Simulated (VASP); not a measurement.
CdO, 2 atoms in the cell. The structure is cubic, space group Pm-3m (No. 221). The conventional cell has a = 2.672 Å, b = 2.672 Å, c = 2.672 Å, α = 90.00°, β = 90.00°, γ = 90.00°. Cd (site symmetry m-3m) has 8 O at 2.31 Å as nearest neighbours. O (site symmetry m-3m) has 8 Cd at 2.31 Å as nearest neighbours. The cell was built by a generator and needn't be a form met in nature.

- Program: VASP 6.6.1
- Task: relaxation of cell and atoms
- Functional: PBE
- Potentials or basis: VASP PAW PBE potentials, release 64 (Cd, O)
- Cutoff: 520 eV
- k mesh: 20 × 20 × 20
- Occupations: gaussian, width 0.1 eV
- Spin: no spin polarisation
- Target pressure: 112.5 GPa
- Further INCAR settings: ALGO = Fast; EDIFF = 1e-07; IBRION = 2; EDIFFG = -0.002; NSW = 80; ISIF = 3
- Target pressure: 112.5 GPa

Potentials or basis: VASP PAW PBE potentials, release 64 (Cd, O).

The run is started by

```bash
$ cat potpaw_PBE.64/Cd/POTCAR potpaw_PBE.64/O/POTCAR > POTCAR
$ mpirun -np 1 vasp_std > vasp.out
```

Hardware: 1 thread of Intel(R) Xeon(R) Platinum 8259CL CPU @ 2.50GHz (Skylake/Cascade Lake), on a shared host.

Problem. Estimate the wall time of this run.

Solution. Wall time 4.1 min on 1 thread of Intel(R) Xeon(R) Platinum 8259CL CPU @ 2.50GHz (Skylake/Cascade Lake), with other jobs on the host, peak memory 0.2 GiB. Counts: scf iterations 59, k points 286, ion steps 5.
